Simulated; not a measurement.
# Ag3PO4: input and output

input.yaml

```yaml
crystal:
  lattice:
    - [6.140058, 0.0, 0.0]
    - [0.0, 6.140058, 0.0]
    - [0.0, 0.0, 6.140058]
  atoms:
    - { symbol: O, position: [0.35, 0.35, 0.35] }
    - { symbol: O, position: [0.85, 0.15, 0.15] }
    - { symbol: O, position: [0.65, 0.65, 0.35] }
    - { symbol: O, position: [0.15, 0.85, 0.15] }
    - { symbol: O, position: [0.35, 0.65, 0.65] }
    - { symbol: O, position: [0.85, 0.85, 0.85] }
    - { symbol: O, position: [0.65, 0.35, 0.65] }
    - { symbol: O, position: [0.15, 0.15, 0.85] }
    - { symbol: Ag, position: [0.5, 0.25, 0.0] }
    - { symbol: Ag, position: [0.75, 0.0, 0.5] }
    - { symbol: Ag, position: [0.5, 0.75, 0.0] }
    - { symbol: Ag, position: [0.25, 0.0, 0.5] }
    - { symbol: Ag, position: [0.0, 0.5, 0.25] }
    - { symbol: Ag, position: [0.0, 0.5, 0.75] }
    - { symbol: P, position: [0.0, 0.0, 0.0] }
    - { symbol: P, position: [0.5, 0.5, 0.5] }
  symmetry: { tolerance: 0.0003 }
kpoints:
  mp_grid: { grid: [4, 4, 4], shift: [0, 0, 0] }
magnetization:
  spin_polarized: false
scf:
  occupations: { method: gaussian, width: 0.0191 }
  lower_state_search: "off"
  max_iter: 200
hamiltonian:
  pseudopotentials: { kind: paw }
  xc: r2scan
basis:
  ecutwfc: 500
  fft_grid_basis: typed
output:
  forces: true
  stress: true
  eigenvalues: true
  bader: true
  populations: true
  elf: true
  write_potential: true
  volumetric_format: npy
  dos:
    e_range: [-12, 8]
    de: 0.05
    projected: { site_lists: { Ag: [Ag], O: [O], P: [P] } }
checkpoint:
  read: saved_state
```

Command:

```sh
dft run input.yaml --threads 1 --pin off --max-ram 2560MiB --backend cpu --events-out ev --progress --plain --runs-dir out
```

The saved state is an earlier solution for the same cell, perhaps on another mesh. 

Output (shortened):

```
Pseudopotentials: kind: paw
Pseudopotential: O, paw, valence charge 6, recommended cutoff 500 eV (meta_gga), O.paw
Pseudopotential: Ag, paw, valence charge 19, recommended cutoff 500 eV (meta_gga), Ag.paw
Pseudopotential: P, paw, valence charge 5, recommended cutoff 500 eV (meta_gga), P.paw
Functional definition: r2SCAN
  exchange = r2scan_x(k0 = k0, k1 = k1, a1 = a1)
  correlation = r2scan_c
Crystal: 16 atoms, lattice volume = 231.482 Å³
Basis set: ecut = 500 eV, 5887 PW (Γ), exchange–correlation on 180×180×180 points (64 copies of the dense FFT grid, shifted against one another)
Bands: 104, of which v1, the nominal top of the filled ones, is band 86 counted from 1 (85 counted from 0)
Symmetry: 24 space group operations
Space group: P-43n (ITA 218), of the structure as read, at distance tolerance 1.8e-3 Å
k-points: 10 of 64 (time reversal used)
Initial density: read from a saved state, or passed on in memory by an earlier SCF of this step, an earlier step, the calling program or the single point that the run made first
Functional: x = r2scan, c = r2scan; τ floored in thin density (d = 2e-4 eV/Å³)
Free energy (F): -51688.9767 eV
Harris-Foulkes:  -51688.9767 eV  (|F-HF|=4.40e-8)
Internal energy: -51688.9767 eV  (E = F + TS)
E sigma→0 (E₀):  -51688.9767 eV
Fermi energy:    8.9592 eV
--- Per-component energies (eV) ---
  E_band       = -2244.6933
  E_kinetic    = 4732.4001
  E_local      = -19654.1861  (includes V_loc(G=0)·N_el)
  E_nonlocal   = 951.4464
  E_hartree    = 8497.9000
  E_xc         = -1762.8420
  E_vxc        = -2538.4417  (∫ρ·V_xc dr)
  E_paw        = -25986.0017  (= ΣΔE_a)
  E_vpaw       = -2906.4649  (= ΣTr[D̂ρ^β])
  E_aug_tail   = 0.0084  (compensation charges beyond the density's cutoff)
  E_vtau       = 174.7730  (kinetic-family band-sum trace: ∫τ·v_τ [+ j·A + Jᵃ·Aᵃ] dr)
  E_ewald      = -18464.2088
  E_core_change = -3.4931  (= ΣΔE_core)
  E_smearing   =  0.0000  (= −TS)
--- Forces (eV/Å), atoms counted from 1 ---
  atom   1  O      0.8708     0.8708     0.8708
  atom   2  O      0.8708    -0.8708    -0.8708
  atom   3  O     -0.8708    -0.8708     0.8708
  atom   4  O     -0.8708     0.8708    -0.8708
  atom   5  O      0.8708    -0.8708    -0.8708
  atom   6  O      0.8708     0.8708     0.8708
  atom   7  O     -0.8708     0.8708    -0.8708
  atom   8  O     -0.8708    -0.8708     0.8708
  atom   9  Ag     0.0000     0.0000     0.0000
  atom  10  Ag     0.0000     0.0000     0.0000
  atom  11  Ag     0.0000     0.0000     0.0000
  atom  12  Ag     0.0000     0.0000     0.0000
  atom  13  Ag     0.0000     0.0000     0.0000
  atom  14  Ag     0.0000     0.0000     0.0000
  atom  15  P      0.0000     0.0000     0.0000
  atom  16  P      0.0000     0.0000     0.0000
--- Stress (GPa, compression-positive) ---
       -8.0608       0.0000       0.0000
        0.0000      -8.0608       0.0000
        0.0000       0.0000      -8.0608
  P = ⅓ Tr σ = -8.0608 GPa (-80.608 kbar)
--- Löwdin populations: 16 sites ---
  site symbol       q [e]
     0      O      6.8953
     1      O      6.8953
     2      O      6.8953
     3      O      6.8953
     4      O      6.8953
     5      O      6.8953
     6      O      6.8953
     7      O      6.8953
     8     Ag     18.3121
     9     Ag     18.3121
    10     Ag     18.3121
    11     Ag     18.3121
    12     Ag     18.3121
    13     Ag     18.3121
    14      P      2.9176
    15      P      2.9176
  spilling = 0.0066 (of n_electrons = 172.0000)
--- Bader charges: 16 sites ---
  site symbol  charge [e]  shift [e]
     0      O     -1.4397     0.0028
     1      O     -1.4397     0.0028
     2      O     -1.4397     0.0028
     3      O     -1.4397     0.0028
     4      O     -1.4397     0.0028
     5      O     -1.4397     0.0028
     6      O     -1.4397     0.0028
     7      O     -1.4397     0.0028
     8     Ag      0.6778     0.0013
     9     Ag      0.6778     0.0013
    10     Ag      0.6778     0.0013
    11     Ag      0.6778     0.0013
    12     Ag      0.6778     0.0013
    13     Ag      0.6778     0.0013
    14      P      3.7252     0.0074
    15      P      3.7252     0.0074
```

Origin: a known structure type with other elements, at an estimated volume, so it need not be a known compound. Caveats: atoms or cell far from equilibrium.

Timing: the run behind this (16 atoms in its input) took 4.6 min (wall time) on one thread (processor not recorded). The program was a development build.
